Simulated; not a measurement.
**K2S: the band gap up the ladder of functionals**

An exercise on one series of results from a longer session: the logs are not shown, and one member is left open.

Code: an electronic-structure code. PAW datasets, plane waves. Computed at 0 K without zero-point motion; spin polarisation is off.

## The structure to begin with

The cell was relaxed beforehand with r2SCAN.

Space group Fm-3m (No. 225), cubic; a = 7.406 Å in the conventional setting, 33.84 Å³ an atom. Around S lie 8 K at 3.21 Å; around K lie 4 S at 3.21 Å.

The structure in full:

Space group Fm-3m (No. 225). a = 7.406 Å, b = 7.406 Å, c = 7.406 Å, α = 90.00°, β = 90.00°, γ = 90.00°
```json
{"atom": "S", "site": "4a", "symmetry": "m-3m", "x": "0.0000", "y": "0.0000", "z": "0.0000"}
{"atom": "K", "site": "8c", "symmetry": "-43m", "x": "0.2500", "y": "0.7500", "z": "0.7500"}
```

Set-up of the first run:

The input, input.yaml:

```yaml
crystal:
  lattice:
    - [0.0, 3.7027568516, 3.7027568516]
    - [3.7027568516, 0.0, 3.7027568516]
    - [3.7027568516, 3.7027568516, 0.0]
  atoms:
    - { symbol: S, position: [0.0, 0.0, 0.0] }
    - { symbol: K, position: [0.25, 0.25, 0.25] }
    - { symbol: K, position: [0.75, 0.75, 0.75] }
kpoints:
  mp_grid: { grid: [6, 6, 6] }
  band_path:
    path:
      - [[0.0, 0.0, 0.0], [0.5, 0.0, 0.5], [0.625, 0.25, 0.625]]
      - [[0.375, 0.375, 0.75], [0.0, 0.0, 0.0], [0.5, 0.5, 0.5], [0.5, 0.25, 0.75], [0.5, 0.0, 0.5]]
    npoints: 10
hamiltonian:
  xc: pbe
scf:
  occupations: { method: fermi_dirac, width: 0.02 }
  n_extra_bands: 4
output:
  forces: true
  stress: true
  eigenvalues: true
```

Among the steps run: PBE band path; Single point with r2SCAN; HSE06; One-shot GW from PBE; PBE0 at the same geometry.

One table of the session follows, with a row left open; its other results are not shown here.

```
                     level  gap (eV)
                       PBE      2.38
                    r2SCAN         ?
                     HSE06      3.31
G0W0@PBE (303 empty bands)      3.89
                      PBE0      4.01
```

Q: Estimate the row for r2SCAN from the others.

The run gave: gap (eV): 2.75. In the column «gap (eV)» it lies between PBE (2.38) and HSE06 (3.31).

Meshes: PBE 6×6×6, r2SCAN 6×6×6, HSE06 4×4×4, PBE0 4×4×4

In words: PBE gives the least gap, 2.38 eV, and PBE0 the largest, 4.01 eV. Against G0W0@PBE, PBE is short by 1.51 eV, at 61 % of it, and r2SCAN 71 %. PBE0 lies 0.70 eV above HSE06, which differs from it by screening the long-range exchange. G0W0 values are finite-basis, finite-mesh values.

Limits of these values: Warnings in the runs' records: stress scf threshold loose, stress exchange threshold loose.

Timing: 5 timed runs behind this (inputs of 3 atoms) took 1.6 to 40 s of wall time each (median 28 s), on 2 threads (processor not recorded). For example: PBE band structure, 1.6 s; r2SCAN single point, 2.4 s; HSE06 single point, 28 s; PBE0 single point, 30 s. This isn't a like-for-like benchmark. The program was a development build.
